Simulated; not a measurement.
# V2N: properties of a relaxed candidate

This session takes a relaxed cell of V2N and sets out to see whether it has a gap, which orbitals make up the states near it and how charge is shared, tighten the relaxation, compute its phonons and see how the gap depends on the functional.

Program: an electronic-structure code. Level of theory: DFT PBE, scalar-relativistic, plane waves, PAW, unless a step names another level. These are calculated values, not measurements.

## Step 1: The starting structure

Symmetry: P-3m1, No. 164, trigonal system. Conventional cell: a = 2.882 Å, b = 2.882 Å, c = 4.422 Å, α = 90.00°, β = 90.00°, γ = 120.00°. V (site symmetry 3m) has 3 N at 2.00 Å as nearest neighbours. N (site symmetry -3m) has 6 V at 2.00 Å as nearest neighbours.

As a file:

```cif
data_structure
_symmetry_space_group_name_H-M 'P-3m1'
_symmetry_Int_Tables_number 164
_cell_length_a 2.8818
_cell_length_b 2.8818
_cell_length_c 4.4219
_cell_angle_alpha 90.000
_cell_angle_beta 90.000
_cell_angle_gamma 120.000
_cell_volume 31.80
loop_
_atom_site_label
_atom_site_type_symbol
_atom_site_symmetry_multiplicity
_atom_site_Wyckoff_symbol
_atom_site_fract_x
_atom_site_fract_y
_atom_site_fract_z
_atom_site_occupancy
V1 V 2 d 0.66667 0.33333 0.24929 1
N1 N 1 a 0.00000 0.00000 0.00000 1
```

It is the end of an earlier relaxation with the same method, from a generated guess; it needn't be the stable form of this composition. At a tolerance of 0.05 Å it has space group P-3m1 (No. 164); it has 10.60 Å³/atom, an uncorrected energy of -0.91 eV/atom over the elements.

## Step 2: Static run: bands, density of states and charges

input.yaml

```yaml
crystal:
  lattice:
    - [2.8818480128, 0.0, 0.0]
    - [-1.4409240064, 2.4957535889, 0.0]
    - [0.0, 0.0, 4.4219167]
  atoms:
    - { symbol: V, position: [0.6666666667, 0.3333333333, 0.249292] }
    - { symbol: V, position: [0.3333333333, 0.6666666667, 0.750708] }
    - { symbol: "N", position: [0.0, 0.0, 0.0] }
basis:
  ecutwfc: 420
kpoints:
  mp_grid: { grid: [18, 18, 10] }
  band_path:
    path:
      - [[0.0, 0.0, 0.0], [0.5, 0.0, 0.0], [0.33333333, 0.33333333, 0.0], [0.0, 0.0, 0.0], [0.0, 0.0, 0.5], [0.5, 0.0, 0.5], [0.33333333, 0.33333333, 0.5], [0.0, 0.0, 0.5]]
      - [[0.5, 0.0, 0.5], [0.5, 0.0, 0.0]]
      - [[0.33333333, 0.33333333, 0.5], [0.33333333, 0.33333333, 0.0]]
    npoints: 14
hamiltonian:
  xc: pbe
scf:
  occupations: { method: gaussian, width: 0.1 }
  n_extra_bands: 7
output:
  forces: true
  stress: true
  eigenvalues: true
  populations: true
  dos: { projected: true, de: 0.02, nscf_kmesh: { grid: [22, 22, 12] } }
  bader: true
```

Command:

```
$ dft run input.yaml --threads 1 --pin off --max-ram 3072MiB --backend cpu --events-out ev --progress --plain --runs-dir out
```

Output, cut to the lines that bear on the results:

```text
Warning: RAYON_NUM_THREADS=1 ignored (pool sized by the plan → 1); use --threads N
scf.n_extra_bands = 7 over 16 filled bands (N_el = 31.0): the run solves 23 bands
[...]
Pseudopotentials: kind: paw
Pseudopotential: V, paw, valence charge 13, recommended cutoff 420 eV (normal), V.paw
Pseudopotential: N, paw, valence charge 5, recommended cutoff 420 eV (normal), N.paw
Functional definition: PBE
[...]
Crystal: 3 atoms, lattice volume = 31.804 Å³
Basis set: ecut = 420 eV, 627 PW (Γ), exchange–correlation on 40×40×60 points (8 copies of the dense FFT grid, shifted against one another)
Bands: 23, of which v1, the nominal top of the filled ones, is band 16 counted from 1 (15 counted from 0)
Symmetry: 12 space group operations
Space group: P-3m1 (ITA 164), of the structure as read, at distance tolerance 3.2e-5 Å
k-points: 330 of 3240
[...]
SCF iter   1: F=—  HF=-6211.568983 eV  |F-HF|=—  |Δ(HF+E_count)|=         —  Δρ=6.77e-3  dr2=1.15e-2  ethr=1.77e-3  ⟨swp⟩=4.1  Hψ=26608  notcnv=0
[...]
SCF iter   6: F=-6211.567076 eV  HF=-6211.567076 eV  |F-HF|=5.07e-8  |Δ(HF+E_count)|=   8.14e-8  Δρ=9.23e-6  dr2=5.60e-8  ethr=3.23e-10  ⟨swp⟩=5.4  Hψ=29553  notcnv=0
[...]
NSCF: frozen V_eff on 129 k-points
NSCF: frozen V_eff on 564 k-points
SCF converged after 6 iterations
Free energy (F): -6211.567076 eV
[...]
E sigma→0 (E₀):  -6211.562508 eV
Entropy (-TS):   -0.009136 eV (-3.045 meV/atom)
Fermi energy:    17.084965 eV
[...]
--- Forces (eV/Å), atoms counted from 1 ---
  atom   1  V      0.00000000    -0.00000000     0.00240070
  atom   2  V      0.00000000     0.00000000    -0.00240070
  atom   3  N      0.00000000    -0.00000000     0.00000000
[...]
--- Stress (GPa, compression-positive) ---
        0.016818       0.000000       0.000000
       -0.000000       0.016818       0.000000
        0.000000       0.000000       0.027832
  P = ⅓ Tr σ = 0.0205 GPa (0.205 kbar)
--- Band table (eV; the first three rows and the last of 330) ---
  k-point 0: bands = ["-47.6249", "-47.4957", "-21.7567", "-21.2926", "-21.2926", "-21.2019", "-21.2019", "-21.0657", "0.1040", "9.8270", "11.8779", "11.8779", "13.8878", "16.7291", "16.7834", "16.7834", "16.9910", "16.9910", "17.9415", "17.9415", "18.4515", "21.6838", "21.6838"]
[...]
--- Löwdin populations: 3 sites ---
  site symbol       q [e]
     0      V     12.5001
     1      V     12.5001
     2      N      5.7442
  spilling = 0.008246 (of n_electrons = 31.000000)
--- Bader charges: 3 sites ---
  site symbol  charge [e]  shift [e]
     0      V      0.8293     0.0005
     1      V      0.8293     0.0005
     2      N     -1.6586     0.0010
  estimated error of the sums over rays = 4.3e-4 e
```

It took 84 s on 1 thread of Intel Xeon Platinum 8259CL at 2.50GHz (Skylake/Cascade Lake), shared host; peak memory 0.57 GiB.

By site:

```tsv
atom	Löwdin electrons	Bader charge (e)	Bader volume (Å³)
V1	12.50	+0.83	11.2
V2	12.50	+0.83	11.2
N3	5.74	-1.66	9.5
```

The Löwdin counts miss 0.26 of the 31 electrons, which the atomic orbitals do not span, so they are no charges.

bands.tsv at the labelled points (eV, zero at the Fermi level; the bands nearest the Fermi level):

```tsv
point	band 12	band 13	band 14	band 15	band 16	band 17	band 18	band 19
Γ	-5.21	-3.20	-0.36	-0.30	-0.30	-0.09	-0.09	0.86
M	-5.55	-3.30	-1.96	-0.83	1.19	1.71	1.76	2.12
K	-5.51	-2.47	-1.97	-1.97	1.44	1.44	1.65	1.82
Γ	-5.21	-3.20	-0.36	-0.30	-0.30	-0.09	-0.09	0.86
A	-5.34	-1.64	-1.50	-0.88	-0.88	0.99	0.99	1.38
L	-5.39	-2.38	-1.65	-1.05	0.36	0.64	1.49	1.83
H	-5.77	-1.49	-1.38	-1.38	0.23	0.63	0.63	2.42
A	-5.34	-1.64	-1.50	-0.88	-0.88	0.99	0.99	1.38
L	-5.39	-2.38	-1.65	-1.05	0.36	0.64	1.49	1.83
M	-5.55	-3.30	-1.96	-0.83	1.19	1.71	1.76	2.12
H	-5.77	-1.49	-1.38	-1.38	0.23	0.63	0.63	2.42
K	-5.51	-2.47	-1.97	-1.97	1.44	1.44	1.65	1.82
```

States per cell in windows of 1 eV, from dos.tsv and pdos.tsv (zero at the Fermi level):

```csv
from,to,total,V 4s,V 3d,N 2p
-7,-6,1.65,0.12,0.44,1.04
-6,-5,2.86,0.03,0.91,1.87
-5,-4,0.00,0.00,0.00,0.00
-4,-3,0.10,0.00,0.09,0.00
-3,-2,2.30,0.35,1.75,0.06
-2,-1,2.87,0.22,2.39,0.11
-1,0,1.71,0.05,1.57,0.05
0,1,2.69,0.01,2.54,0.11
1,2,4.96,0.05,4.61,0.25
2,3,2.71,0.05,2.19,0.34
```

The solved bands begin to run out at 3.5 eV, so nothing above is shown.

Below -7 eV lie 20 or so more states.

## Step 3: Variant: mp_grid.grid [22, 22, 12], occupations.method tetrahedron_uncorrected, width left out

input.yaml

```yaml
crystal:
  lattice:
    - [2.8818480128, 0.0, 0.0]
    - [-1.4409240064, 2.4957535889, 0.0]
    - [0.0, 0.0, 4.4219167]
  atoms:
    - { symbol: V, position: [0.6666666667, 0.3333333333, 0.249292] }
    - { symbol: V, position: [0.3333333333, 0.6666666667, 0.750708] }
    - { symbol: "N", position: [0.0, 0.0, 0.0] }
basis:
  ecutwfc: 420
kpoints:
  mp_grid: { grid: [22, 22, 12] }
hamiltonian:
  xc: pbe
scf:
  occupations: { method: tetrahedron_uncorrected }
output:
  forces: true
  eigenvalues: true
  stress: true
```

Command:

```
$ dft run input.yaml --threads 1 --pin off --max-ram 3072MiB --backend cpu --events-out ev --progress --plain --runs-dir out
```

Output, cut to the lines that bear on the results:

```text
Warning: RAYON_NUM_THREADS=1 ignored (pool sized by the plan → 1); use --threads N
[...]
[... 4 set-up lines as earlier in the session ...]
[...]
Crystal: 3 atoms, lattice volume = 31.804 Å³
Basis set: ecut = 420 eV, 627 PW (Γ), exchange–correlation on 40×40×60 points (8 copies of the dense FFT grid, shifted against one another)
Bands: 20, of which v1, the nominal top of the filled ones, is band 16 counted from 1 (15 counted from 0)
[... 2 set-up lines as earlier in the session ...]
k-points: 564 of 5808
[...]
SCF iter   1: F=—  HF=-6211.553087 eV  |F-HF|=—  |Δ(HF+E_count)|=         —  Δρ=6.68e-3  dr2=1.12e-2  ethr=1.77e-3  ⟨swp⟩=3.3  Hψ=41316  notcnv=0
[...]
SCF iter   7: F=-6211.551183 eV  HF=-6211.551183 eV  |F-HF|=1.84e-9  |Δ(HF+E_count)|=   9.65e-9  Δρ=3.80e-6  dr2=3.24e-9  ethr=2.80e-10  ⟨swp⟩=2.0  Hψ=38072  notcnv=0
[...]
SCF converged after 7 iterations
Free energy (F): -6211.551183 eV
[...]
E sigma→0 (E₀):  -6211.551183 eV
Entropy (-TS):   -0.000007 eV (-0.002 meV/atom)
Fermi energy:    17.087290 eV
[...]
--- Forces (eV/Å), atoms counted from 1 ---
  atom   1  V      0.00000000    -0.00000000    -0.01254609
  atom   2  V      0.00000000     0.00000000     0.01254609
  atom   3  N      0.00000000     0.00000000     0.00000000
[...]
--- Stress (GPa, compression-positive) ---
        0.100866      -0.000000       0.000000
        0.000000       0.100866      -0.000000
        0.000000       0.000000      -0.007822
  P = ⅓ Tr σ = 0.0646 GPa (0.646 kbar)
--- Band table (eV; the first three rows and the last of 564) ---
  k-point 0: bands = ["-47.6243", "-47.4950", "-21.7560", "-21.2922", "-21.2922", "-21.2014", "-21.2014", "-21.0650", "0.1042", "9.8271", "11.8782", "11.8782", "13.8875", "16.7297", "16.7837", "16.7837", "16.9915", "16.9915", "17.9418", "17.9418"]
[...]
```

It took 33 s on 1 thread of Intel Xeon Platinum 8259CL at 2.50GHz (Skylake/Cascade Lake), shared host; peak memory 0.61 GiB.

```tsv
run	ending	energy change	pressure (GPa)	gap (eV)	force (eV/Å)	cycles	time
step 2	converged	0	0.0	0.00	0.00	6	84 s
variant	converged	+3.8 meV/atom (σ→0)	0.1	0.00	0.01	7	33 s
```

Changing the k-point mesh and smearing moves the energy by +3.8 meV/atom (σ→0 values). More than one kind of setting changed, and this run alone doesn't tell their shares apart.

## Step 4: A stricter relaxation, on the response runs' mesh and smearing

input.yaml

```yaml
crystal:
  lattice:
    - [2.8818480128, 0.0, 0.0]
    - [-1.4409240064, 2.4957535889, 0.0]
    - [0.0, 0.0, 4.4219167]
  atoms:
    - { symbol: V, position: [0.6666666667, 0.3333333333, 0.249292] }
    - { symbol: V, position: [0.3333333333, 0.6666666667, 0.750708] }
    - { symbol: "N", position: [0.0, 0.0, 0.0] }
basis:
  ecutwfc: 420
kpoints:
  mp_grid: { grid: [18, 18, 10] }
hamiltonian:
  xc: pbe
scf:
  occupations: { method: fermi_dirac, width: 0.15 }
output:
  forces: true
  stress: true
  eigenvalues: true
relax:
  adjacent_minimum: "off"
  f_tol: 0.001
  max_steps: 60
  cell: { stress_tol: 0.01 }
```

Command:

```
$ dft run input.yaml --threads 1 --pin off --max-ram 3072MiB --backend cpu --events-out ev --progress --plain --runs-dir out
```

Output, cut to the lines that bear on the results:

```text
Warning: RAYON_NUM_THREADS=1 ignored (pool sized by the plan → 1); use --threads N
band count auto-derived: 21 (N_el = 31.0; filled up to band 16; 20 by the electrons, moments and atoms)
[...]
[... 4 set-up lines as earlier in the session ...]
[...]
Crystal: 3 atoms, lattice volume = 31.804 Å³
Basis set: ecut = 420 eV, 627 PW (Γ), exchange–correlation on 40×40×60 points (8 copies of the dense FFT grid, shifted against one another)
Bands: 21, of which v1, the nominal top of the filled ones, is band 16 counted from 1 (15 counted from 0)
[... 2 set-up lines as earlier in the session ...]
k-points: 330 of 3240
[...]
--- Stress (GPa, compression-positive) ---
        0.000005      -0.000000      -0.000000
        0.000000       0.000005      -0.000000
       -0.000000      -0.000000       0.000363
  P = ⅓ Tr σ = 0.0001 GPa (0.001 kbar)
--- Band table (eV; the first three rows and the last of 330) ---
[... band rows left out ...]
[...]
--- Relaxed structure (6 steps of the walk, 6 accepted, 2 SCFs on fresh bases) ---
  F+E_penalty+E_count = -6211.62932528 eV   max|allowed force component| = 9.091e-7 eV/Å   (the final SCF, on the basis selected at the relaxed cell)
  cell:  # Å, volume = 31.8491 Å³
    - [2.8805272889585245, -1.6350105407757564e-33, 4.000354993482237e-19]
    - [-1.4402636444792623, 2.4946098085324, -2.0001774967411387e-19]
    - [6.138157346656461e-19, -3.225555439514554e-33, 4.432236363751736]
  atoms:
    - { symbol: V, position: [0.6666666666666666, 0.33333333333333337, 0.24969570538694918] }
    - { symbol: V, position: [0.33333333333333337, 0.6666666666666667, 0.7503042946130508] }
    - { symbol: N, position: [9.693736605556341e-36, -8.574252562170424e-36, 1.448908652612274e-70] }
```

Run time: 2.4 min. Hardware: 1 thread of Intel Xeon Platinum 8259CL at 2.50GHz (Skylake/Cascade Lake), shared host; peak memory 0.54 GiB.

Relaxation path:

| step | energy from step 1 (eV/cell) | largest force component (eV/Å) | pressure (GPa) | volume (Å³) |
| --- | --- | --- | --- | --- |
| 1 | 0.0000 | 0.0451 | 0.51 | 31.80 |
| 2 | -0.0001 | 0.0428 | 0.11 | 31.85 |
| 3 | -0.0001 | 0.0106 | -0.05 | 31.86 |
| 4 | -0.0002 | 0.0006 | 0.00 | 31.85 |
| 5 | -0.0002 | 0.0000 | 0.00 | 31.85 |
| 6 | -0.0003 | 0.0000 | 0.00 | 31.85 |
| 7 | -0.0003 | 0.0000 | 0.00 | 31.85 |
| 8 | -0.0003 | 0.0000 | 0.00 | 31.85 |

Step 1 is the start. Steps 6, 8 each repeat the geometry before them on a plane-wave basis chosen anew, so the energy can jump there without any move.

|  | before | after | change |
| --- | --- | --- | --- |
| a (Å) | 2.882 | 2.881 | 0.0 % |
| b (Å) | 2.882 | 2.881 | 0.0 % |
| c (Å) | 4.422 | 4.432 | +0.2 % |
| volume (Å³/atom) | 10.60 | 10.62 | +0.1 % |
| shortest distance (Å) | 1.996 | 1.998 | +0.1 % |
| space group (0.01 Å) | P-3m1 | P-3m1 | same |

The run keeps the 12 symmetry operations of the start, so it could not have lowered the symmetry.

## Step 5: Changing settings: dispersion d3bj, mixing.algorithm anderson, mixing.beta 0.2, mixing.ndim 16

input.yaml: that of step 4 with these lines changed.

```diff
@@ -15,8 +15,10 @@
   xc: pbe
+  dispersion: d3bj
 scf:
   occupations: { method: fermi_dirac, width: 0.15 }
+  mixing: { algorithm: anderson, beta: 0.2, ndim: 16 }
 output:
   forces: true
+  eigenvalues: true
   stress: true
-  eigenvalues: true
 relax:
```

Command:

```
$ dft run input.yaml --threads 1 --pin off --max-ram 3072MiB --backend cpu --events-out ev --progress --plain --runs-dir out
```

Output, cut to the lines that bear on the results:

```text
Warning: RAYON_NUM_THREADS=1 ignored (pool sized by the plan → 1); use --threads N
band count auto-derived: 21 (N_el = 31.0; filled up to band 16; 20 by the electrons, moments and atoms)
[...]
[... 4 set-up lines as earlier in the session ...]
[...]
Crystal: 3 atoms, lattice volume = 31.804 Å³
Basis set: ecut = 420 eV, 627 PW (Γ), exchange–correlation on 40×40×60 points (8 copies of the dense FFT grid, shifted against one another)
Bands: 21, of which v1, the nominal top of the filled ones, is band 16 counted from 1 (15 counted from 0)
[... 2 set-up lines as earlier in the session ...]
k-points: 330 of 3240
[...]
--- Stress (GPa, compression-positive) ---
       -0.000550       0.000000      -0.000000
        0.000000      -0.000550       0.000000
       -0.000000       0.000000      -0.000467
  P = ⅓ Tr σ = -0.0005 GPa (-0.005 kbar)
--- Band table (eV; the first three rows and the last of 330) ---
[... band rows left out ...]
[...]
--- Relaxed structure (7 steps of the walk, 7 accepted, 2 SCFs on fresh bases) ---
  F+E_penalty+E_count = -6213.20902288 eV   max|allowed force component| = 1.270e-4 eV/Å   (the final SCF, on the basis selected at the relaxed cell)
  cell:  # Å, volume = 30.7608 Å³
    - [2.8462636381730015, -1.1610217149202842e-34, -4.4402160191821355e-18]
    - [-1.4231318190865008, 2.4649366165257387, 2.220108009591071e-18]
    - [-6.813081494839958e-18, 7.520696102895915e-33, 4.3844673030345005]
  atoms:
    - { symbol: V, position: [0.6666666666666666, 0.3333333333333333, 0.2525745234286919] }
    - { symbol: V, position: [0.3333333333333333, 0.6666666666666666, 0.7474254765713082] }
    - { symbol: N, position: [3.016221863275707e-35, -5.894798636492168e-35, 2.615341707630701e-19] }
```

Run time: 2.7 min. Hardware: 1 thread of Intel Xeon Platinum 8259CL at 2.50GHz (Skylake/Cascade Lake), shared host; peak memory 0.54 GiB.

```tsv
run	ending	energy change	pressure (GPa)	gap (eV)	force (eV/Å)	cycles	time
step 4	converged	0	0.0	0.00	0.00	56	2.4 min
variant	converged	-526.6 meV/atom (offset of the dispersion model)	0.0	0.00	0.00	60	2.7 min
```

Changing the dispersion term and mixing moves the energy by -526.6 meV/atom, and the final volume goes from 31.85 to 30.76 Å³. The dispersion term adds attraction between atoms. Cost: 60 SCF cycles against 56.

## Step 6: Force constants and dispersion

input.yaml

```yaml
crystal:
  lattice:
    - [2.880527289, 0.0, 0.0]
    - [-1.4402636445, 2.4946098085, 0.0]
    - [0.0, 0.0, 4.4322363638]
  atoms:
    - { symbol: V, position: [0.6666666667, 0.3333333333, 0.2496957054] }
    - { symbol: V, position: [0.3333333333, 0.6666666667, 0.7503042946] }
    - { symbol: "N", position: [0.0, 0.0, 0.0] }
basis:
  ecutwfc: 420
kpoints:
  mp_grid: { grid: [18, 18, 10] }
hamiltonian:
  xc: pbe
scf:
  occupations: { method: fermi_dirac, width: 0.15 }
output:
  eigenvalues: true
phonons:
  method: dfpt
  eigenvectors: true
  qmesh: [3, 3, 2]
  temperatures: { t_max: 1000, t_step: 100 }
  qpath:
    path:
      - [[0.0, 0.0, 0.0], [0.5, 0.0, 0.0], [0.33333333, 0.33333333, 0.0], [0.0, 0.0, 0.0], [0.0, 0.0, 0.5], [0.5, 0.0, 0.5], [0.33333333, 0.33333333, 0.5], [0.0, 0.0, 0.5]]
      - [[0.5, 0.0, 0.5], [0.5, 0.0, 0.0]]
      - [[0.33333333, 0.33333333, 0.5], [0.33333333, 0.33333333, 0.0]]
    npoints: 8
```

Command:

```
$ dft run input.yaml --threads 1 --pin off --max-ram 3072MiB --backend cpu --events-out ev --progress --plain --runs-dir out
```

Output:

```text
Warning: RAYON_NUM_THREADS=1 ignored (pool sized by the plan → 1); use --threads N
band count auto-derived: 21 (N_el = 31.0; filled up to band 16; 20 by the electrons, moments and atoms)
Engine: dft, x86_64-unknown-linux-gnu
[... 4 set-up lines as earlier in the session ...]
  parameter kappa = 0.804
  parameter beta = 0.06672455060314922
  exchange = pbe_x(kappa = kappa, mu = beta*pi^2/3)
  correlation = pbe_c(beta = beta)
Crystal: 3 atoms, lattice volume = 31.849 Å³
Basis set: ecut = 420 eV, 627 PW (Γ), exchange–correlation on 40×40×60 points (8 copies of the dense FFT grid, shifted against one another)
Bands: 21, of which v1, the nominal top of the filled ones, is band 16 counted from 1 (15 counted from 0)
[... 1 set-up line as earlier in the session ...]
k-points: 330 of 3240
Non-local potential: V, projectors of the file, l = 0: 3, l = 1: 2, l = 2: 3, l = 3: 1
Non-local potential: N, projectors of the file, l = 0: 2, l = 1: 2, l = 2: 1
PAW form: soft (Blöchl's): semilocal exchange-correlation on the pseudo side does not see the compensation charge
PAW one-centre angular grid: V, 590 points (default); XC on 64 Gauss nodes
PAW one-centre angular grid: N, 110 points (default); XC on 64 Gauss nodes
Initial density: superposition of atomic densities (neutral atoms: chi_scale 0, normalization atom), corrected by the library's trained network
Initial wavefunctions: pseudopotential atomic-orbital guess
Functional: x = pbe(κ = 0.804, μ = 0.2195149727645171), c = pbe(β = 0.06672455060314922)
SCF iter   1: F=—  HF=-6211.630769 eV  |F-HF|=—  |Δ(HF+E_count)|=         —  Δρ=6.40e-3  dr2=9.97e-3  ethr=1.77e-3  ⟨swp⟩=4.9  Hψ=53826  notcnv=0  defer=1
automatic band count: the SCF goes on with 26 bands, as 21 were too few: they end inside the smearing window of the response
preconditioner: auto → none  [metal: Δε(μ)=0.001 eV  Ē_g=10.221 eV  σ=0.150 eV  W_gap=0.00  n_scr=8 (ndim 8)  ℏωp=25.5 eV  f_vac=0.000  D(μ)=1.81/eV (n_scr^D=22)  sad-step TF]
SCF iter   2: F=—  HF=-6211.629702 eV  |F-HF|=—  |Δ(HF+E_count)|=   1.07e-3  Δρ=3.45e-3  dr2=3.03e-3  ethr=3.22e-5  ⟨swp⟩=1.0  Hψ=11223  notcnv=0  defer=1
SCF iter   3: F=—  HF=-6211.629322 eV  |F-HF|=—  |Δ(HF+E_count)|=   3.80e-4  Δρ=2.52e-4  dr2=9.82e-6  ethr=9.76e-6  ⟨swp⟩=2.1  Hψ=9776  notcnv=0  defer=1
SCF iter   4: F=—  HF=-6211.629325 eV  |F-HF|=—  |Δ(HF+E_count)|=   2.88e-6  Δρ=5.57e-5  dr2=8.03e-7  ethr=3.17e-8  ⟨swp⟩=2.3  Hψ=13350  notcnv=0  defer=1
SCF iter   5: F=—  HF=-6211.629325 eV  |F-HF|=—  |Δ(HF+E_count)|=   3.71e-7  Δρ=2.68e-5  dr2=3.08e-7  ethr=2.59e-9  ⟨swp⟩=2.6  Hψ=14099  notcnv=0  defer=1
SCF iter   6: F=—  HF=-6211.629325 eV  |F-HF|=—  |Δ(HF+E_count)|=   5.85e-8  Δρ=6.58e-6  dr2=1.22e-8  ethr=9.93e-10  ⟨swp⟩=2.0  Hψ=9942  notcnv=0  defer=1
SCF iter   7: F=—  HF=-6211.629325 eV  |F-HF|=—  |Δ(HF+E_count)|=   3.33e-9  Δρ=7.94e-7  dr2=1.41e-10  ethr=3.94e-11  ⟨swp⟩=2.4  Hψ=11976  notcnv=0  defer=1
SCF iter   8: F=-6211.629325 eV  HF=-6211.629325 eV  |F-HF|=4.55e-12  |Δ(HF+E_count)|=  3.00e-11  Δρ=1.42e-7  dr2=6.11e-12  ethr=1.00e-12  ⟨swp⟩=5.4  Hψ=29507  notcnv=0
SCF 1 converged in 8 iterations: F = -6211.629325 eV  dr2 = 6.11e-12
phonons: the bands overlap, so this run is a metal and interpolates without the dipole-dipole term. If the crystal is really an insulator or semiconductor, its LO-TO splitting is missing
NSCF: frozen V_eff on 330 k-points
NSCF: frozen V_eff on 866 k-points
DFPT response loops at q = (0, 0, 0) (fractional): preconditioner auto → Kerker (q_TF=auto, 2.716 Å⁻¹) (partly filled bands, converged f_vac=0.000); β = 1.00, the filter's whole step (`scf.mixing.beta` (0.50) is not read by the response loops under this deck's `scf.mixing.preconditioner`; to damp them name `kerker` or `kerker_dos`, under which they read `scf.mixing.beta`, and type it under 1.00, their step now; both keys bind the ground state too); Broyden in place of MSR1
NSCF: frozen V_eff on 1732 k-points
DFPT response loops at q = (0, 0, -0.5) (fractional): mixed as the last ones told, above
NSCF: frozen V_eff on 3420 k-points
DFPT response loops at q = (0, 0.3333333333333333, 0) (fractional): mixed as the last ones told, above
phonons.qmesh, q = [0.0000, 0.3333, 0.0000]: its response loops start from zero, take more passes and end by a threshold: the memory limit or budget leaves too little room for the subspace of the ground state's own states beside the solves, or none could be made (phonons.method)
```

It took 31 min on 1 thread of Intel Xeon Platinum 8259CL at 2.50GHz (Skylake/Cascade Lake), shared host.

Time ran out before the run ended; nothing from it is used below.

(Part 1 of 2 ends here.)
